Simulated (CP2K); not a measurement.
## BPt in CP2K: the effect of dispersion

BPt:

```
B Pt
1.0
     3.20352    0.00000    0.00000
    -0.03836    3.20329    0.00000
    -1.58258   -1.60164    2.27875
B Pt
1 1
Direct
  0.50000 0.50000 0.00000
  0.00000 0.00000 0.00000
```

The cell was built by a generator and needn't be a form met in nature.

Alike in all runs:

- Program: CP2K 2026.2
- Task: single point
- Functional: BLYP
- Potentials or basis: GTH_POTENTIALS B GTH-BLYP-q3, Pt GTH-PBE-q18; TZVP-MOLOPT-PBE-GTH basis
- Density cutoff: 6123 eV
- k mesh: 12 × 12 × 12
- Occupations: fermi-dirac, width 0.05 eV
- Spin: no spin polarisation

| dispersion | pressure (GPa) |
| --- | --- |
| none | 10.8 |
| D3 | 2.4 |
| D3(BJ) | ? |
| D4 | -2.0 |
| D3(BJ)+ATM | -2.6 |

Q: What does the run with dispersion D3(BJ) give?

A: Pressure -3.7 GPa.

Caveats: the potentials were made for another functional, which shifts forces and pressure; the basis of atomic orbitals isn't converged, which shifts pressures, moduli and gaps; pairwise dispersion overbinds metals, which lowers pressure and volume (some runs).

Run times: 5 timed runs behind this (inputs of 2 atoms) took 2.1 to 2.7 min of wall time each (median 2.1 min), on one thread of Arm Neoverse V2. Among them: BLYP single point, 2.1 min; BLYP+D4 single point, 2.2 min. Each time covers all that its run computed. The hosts were shared with other jobs, which can slow a run.
